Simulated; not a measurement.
Theory: DFT PBE, scalar-relativistic, plane waves, PAW. Several structures of Li4SiN2 were relaxed, and the powder pattern of one of them was computed from 10° to 70° in 2θ (λ = 1.5406 Å; lines under 1 % are left out).

Cu Kα1 powder pattern (kinematic, no thermal factors).
```
2θ (°)  relative intensity
 17.50                  11
 19.60                  73
 22.36                  23
 25.70                 100
 27.55                  32
 29.92                   9
 34.61                   4
 35.41                   9
 35.43                   2
 36.89                   9
 38.73                   3
 38.79                   4
 39.80                   3
 40.87                   9
 41.34                   8
 45.62                   8
 45.67                   2
 47.19                  17
 48.40                  13
 49.28                   1
 50.71                   1
 51.56                   7
 51.68                   8
 52.23                   2
 52.47                  13
 52.81                   3
 54.32                   5
 54.57                   1
 56.89                   2
 58.27                   2
 59.33                   7
 60.36                   3
 60.37                   1
 62.10                   2
 62.63                   2
 63.25                   6
 63.39                   2
 64.01                   3
 66.97                   2
 67.10                   4
 67.73                   4
 67.98                   2
 69.80                   2
 69.83                   2
 69.91                   8
```

Problem. Which structure gives it?
A. Space group Imm2 (No. 44), orthorhombic, a = 3.391 Å, b = 7.258 Å, c = 7.346 Å. Li on its first site has 1 N at 2.15 Å, 3 Li at 2.22–2.31 Å, 2 N at 2.31 Å and 2 Si at 2.66 Å; around Si lie 2 N at 1.70 Å and 6 Li at 2.66–2.72 Å; N has 1 Si at 1.70 Å, 2 Li at 1.95 Å, 1 Li at 2.15 Å and 2 Li at 2.31 Å; 1 more site not described.
B. Space group Cm (No. 8), monoclinic, a = 9.432 Å, b = 3.849 Å, c = 6.009 Å, β = 122.6°. Li on its first site has 2 N at 1.90–1.96 Å and 1 Si at 2.61 Å; Si is surrounded by 2 N at 1.70–1.71 Å, 1 Li at 2.43 Å and 1 Li at 2.61 Å; around N on its first site lie 1 Si at 1.71 Å and 5 Li at 1.96–2.08 Å; 4 more sites not described.
C. Space group C2/m (No. 12), monoclinic, a = 10.084 Å, b = 3.418 Å, c = 5.576 Å, β = 117.9°. Li on its first site is surrounded by 2 N at 2.04 Å, 1 N at 2.27 Å and 3 Li at 2.36–2.42 Å; Si has 2 N at 1.68 Å; around N lie 1 Si at 1.68 Å, 3 Li at 2.00–2.04 Å and 3 Li at 2.22–2.27 Å; 1 more site not described.

Solution. B. Its strongest line, at 2θ = 25.70°, has d = λ/(2 sin θ) = 3.464 Å and is the (1 1 0) reflection of the conventional Cm cell with a = 9.432 Å, b = 3.849 Å, c = 6.009 Å, β = 122.6°. The others have their strongest lines at 17.2° (A); 19.6° (C).

The cells needn't be stable.
